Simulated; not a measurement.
Computed with DFT PBE, scalar-relativistic, plane waves, PAW. Settings: cutoff 420 eV, Γ-centred meshes spaced at most about 0.3 Å⁻¹, and about 0.25 Å⁻¹ or finer for metals (2π included), Gaussian smearing. No spin polarisation.

Each guess is relaxed in cell and atoms at zero pressure, on a coarse mesh first where it starts far from rest and then on a converged one. The steps can't lower the symmetry of the start, but it can rise. Energies are static (0 K, no zero-point motion).

Two unrelaxed guesses for Sc3Mo:

A.

Space group Fm-3m (No. 225). a = 8.762 Å, b = 8.762 Å, c = 8.762 Å, α = 90.00°, β = 90.00°, γ = 90.00°
| atom | site | symmetry | x | y | z |
| --- | --- | --- | --- | --- | --- |
| Sc | 24e | 4m.m | 0.2760 | 0.0000 | 0.0000 |
| Mo | 4a | m-3m | 0.0000 | 0.0000 | 0.0000 |
| Mo | 4b | m-3m | 0.5000 | 0.0000 | 0.0000 |

B.

Space group P6/mmm (No. 191). a = 5.328 Å, b = 5.328 Å, c = 3.685 Å, α = 90.00°, β = 90.00°, γ = 120.00°
| atom | site | symmetry | x | y | z |
| --- | --- | --- | --- | --- | --- |
| Sc | 3f | mmm | 0.5000 | 0.0000 | 0.0000 |
| Mo | 1b | 6/mmm | 0.0000 | 0.0000 | 0.5000 |

**Question.** Which guess leads to the lower structure, and by how much?

**Answer.** B ends lower, by 0.51 eV/atom. A: Fm-3m at 21.0 Å³/atom → Pm-3m (ReO3 type) at 33.5 Å³/atom; B: P6/mmm at 22.6 Å³/atom → P6/mmm at 20.4 Å³/atom. Counting all near atoms (those within 1.25 times the shortest distance at each site; a plus sign parts nearer from farther groups), the end of A has Sc 2, Mo 6 and the end of B has Sc 6+4, Mo 2+12. End of A. Conventional cell: a = 5.119 Å. Sc is surrounded by 2 Mo at 2.56 Å and 8 Sc at 3.62 Å; Mo is surrounded by 6 Sc at 2.56 Å. End of B. Conventional cell: a = 5.853 Å, c = 2.751 Å. Sc is surrounded by 2 Sc at 2.75 Å, 4 Sc at 2.93 Å and 4 Mo at 3.23 Å; Mo is surrounded by 2 Mo at 2.75 Å and 12 Sc at 3.23 Å.

Ends held by symmetry can be saddle points. Neither end is the lowest form computed: that has the Cu3Au (L1_2) type, space group Pm-3m (No. 221) and lies 207 meV/atom below the better end. Even the lowest of the cells shown lies +0.38 eV/atom against the elements. Some structure types and database cells were kept out of the candidates from the start, so a known form may be missing.
